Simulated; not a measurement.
Y2TaN3: competing structures

These are results of an electronic-structure code, DFT PBE, scalar-relativistic, plane waves, PAW, not measurements. All cells share a 420 eV cutoff and Γ-centred k meshes spaced at most about 0.3 Å⁻¹ (about 0.25 or finer for metals, 2π included). Spin is collinear in cells that carry moments; the others ran without spin or lost their moments.

The zero of energy is the elements' standard structures at the same level (N₂ as a molecule); no fitted shifts are applied.

These are static total energies at zero pressure. Larger cells and other orderings weren't all tried, so the list isn't exhaustive. No dispersion correction is applied, so the spacing and binding between layers, chains or molecules are poorly described (P6/mmm at 43.6 Å³/atom), and this can change margins and order among such cells. These runs have no spin–orbit coupling, which can matter for Ta. Another magnetic order may lie lower.

Invented guesses were relaxed alike, and ends that match in structure, energy and magnetic state were merged. ΔE counts from the first row. Coordination counts N atoms around Ta and Y (those within 1.25 times the shortest such distance or 1.15 times the sum of covalent radii, 1.27 where that leaves under three; a plus sign parts nearer from farther groups; the shortest distance is added where it exceeds 1.18 times the sum of covalent radii; a slash parts the counts of unlike sites). The ends were matched against large subsets of the Crystallography Open Database and the Materials Project, so a missing match doesn't prove that a structure is unreported.

| # | reached from | type and space group | atoms | Å³/atom | coordination | ΔE (meV/atom) | gap on mesh (eV) | moments | in databases |
| --- | --- | --- | --- | --- | --- | --- | --- | --- | --- |
| 1 | Zr3HC2 type (P-3m1) | P-3m1 (No. 164) | 6 | 13.0 | Y 6, Ta 6 | 0 | 0.00 | none | no match |
| 2 | CeAl2Cu3 type (Cmmm) | Cmmm (No. 65) | 6 | 17.1 | Y 4+2, Ta 2 | 1151 | 0.00 | none | no match |
| 3 | Sr2Al3Ge type (P-6m2) | P-6m2 (No. 187) | 6 | 15.5 | Y 6, Ta 3 | 1349 | 0.00 | none | no match |
| 4 | PrAl2Ni3 type (P6/mmm) | P6/mmm (No. 191) | 6 | 16.3 | Y 6, Ta 12 from 3.4 Å | 1677 | 0.00 | opposed, unequal moments (Ta +1.5, N -0.3 μB) | no match |
| 5 | random cell | P4/mmm (No. 123) | 6 | 21.4 | Y 2+4/8+2 from 3.4 Å, Ta 2 | 2021 | 0.00 | parallel, 1.1 μB, with smaller opposite ones on N | no match |
| 6 | random cell | P6/mmm (No. 191) | 6 | 22.7 | Y 6 from 3.6 Å, Ta 6 | 2569 | 0.00 | none | no match |
| 7 | random cell | P6/mmm (No. 191) | 6 | 43.6 | Y 3, Ta 6 from 3.6 Å | 2954 | 0.00 | opposed, unequal moments (Ta +2.8, N -0.4 μB) | no match |

The lowest: Space group P-3m1 (No. 164), trigonal, a = 3.319 Å, c = 8.183 Å. Around Y lie 6 N at 2.39–2.44 Å and 3 Ta at 3.28 Å; Ta has 6 N at 2.24 Å and 6 Y at 3.28 Å; N on a site of symmetry -3m is surrounded by 6 Y at 2.39 Å; N on a site of symmetry 3m is surrounded by 3 Ta at 2.24 Å and 3 Y at 2.44 Å. Its energy over the elements is −1.46 eV/atom. It lies below the elements, which doesn't yet make it stable against other compounds or structures. An observed structure of this formula, if there is one, may be missing.

```cif
data_structure
_symmetry_space_group_name_H-M 'P 1'
_symmetry_Int_Tables_number 1
_cell_length_a 3.3195
_cell_length_b 3.3195
_cell_length_c 8.1831
_cell_angle_alpha 90.000
_cell_angle_beta 90.000
_cell_angle_gamma 120.000
_cell_volume 78.09
loop_
_atom_site_label
_atom_site_type_symbol
_atom_site_fract_x
_atom_site_fract_y
_atom_site_fract_z
_atom_site_occupancy
Y1 Y 0.33333 0.66667 0.67444 1
Y2 Y 0.66667 0.33333 0.32556 1
Ta1 Ta 0.00000 0.00000 0.00000 1
N1 N 0.00000 0.00000 0.50000 1
N2 N 0.33333 0.66667 0.14187 1
N3 N 0.66667 0.33333 0.85813 1
```

The second: Space group Cmmm (No. 65), orthorhombic, a = 6.188 Å, b = 9.608 Å, c = 3.446 Å. Y is surrounded by 4 N at 2.36 Å, 2 N at 2.86 Å, 2 Y at 3.09 Å and 4 Ta at 3.34 Å; Ta has 2 N at 1.94 Å and 8 Y at 3.34 Å; N on a site of symmetry m2m has 1 Ta at 1.94 Å and 4 Y at 2.36 Å; around N on a site of symmetry mmm lie 4 Y at 2.86 Å. Counting N atoms around Ta and Y, the first has Y 6, Ta 6 and the second has Y 4+2, Ta 2. Cells relaxed within their symmetry can be saddle points. Some structure types and database cells were kept out of the candidates from the start, so a known form may be missing.
